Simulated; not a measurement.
Computed with DFT PBE, scalar-relativistic, plane waves, PAW. Plane waves to 420 eV, a 4×8×6 mesh through Γ for the 12-atom cell and 0.02 eV Gaussian smearing; no spin polarisation.

Energies over the elements count from the elements' standard structures at the same level (O₂ as a molecule), with no fitted energy shifts.

Task: Propose a candidate for an orthorhombic wide-gap insulator made of O and Si, with a gap near 5.6 eV, a formation energy near −2.54 eV/atom and about 9 Å³ per atom, in a cell of 12 atoms.

Result: SiO2, space group Pnma (No. 62). Around Si lie 6 O at 1.78–1.86 Å; O on its first site has 3 Si at 1.79–1.80 Å; O on its second site has 3 Si at 1.78–1.86 Å.

Space group Pnma (No. 62). a = 8.767 Å, b = 2.693 Å, c = 4.425 Å, α = 90.00°, β = 90.00°, γ = 90.00°
```
atom  site  symmetry       x       y       z
  Si    4c       .m.  0.6354  0.2500  0.0414
   O    4c       .m.  0.7744  0.2500  0.3385
   O    4c       .m.  0.4659  0.2500  0.7901
```

* Volume per atom: 8.71 Å³
* Density: 3.82 g/cm³
* Formation energy: −2.541 eV/atom
* Gap on the 4×8×6 mesh of the 12-atom cell: 5.62 eV

It was reached by relaxing an invented guess, and it needn't be the stable form of this composition. The answer needn't be unique; the calculation gave this one.

Kohn–Sham gaps at this level usually fall short of measured ones. Symmetry constrained the relaxation, so the result can be a saddle point.

Wall times with 12 atoms in the input, where recorded: PBE single point, 7.8 s; PBE cell relaxation (2 runs), 63 s to 2.1 min each. They ran on one thread of Arm Neoverse V1. Launch command: `dft run input.yaml --threads 1 --pin off --max-ram 2560MiB --backend cpu --events-out ev --progress --plain --runs-dir out`. Each time covers all that its run computed. The hosts were shared with other jobs. The program was a development build.
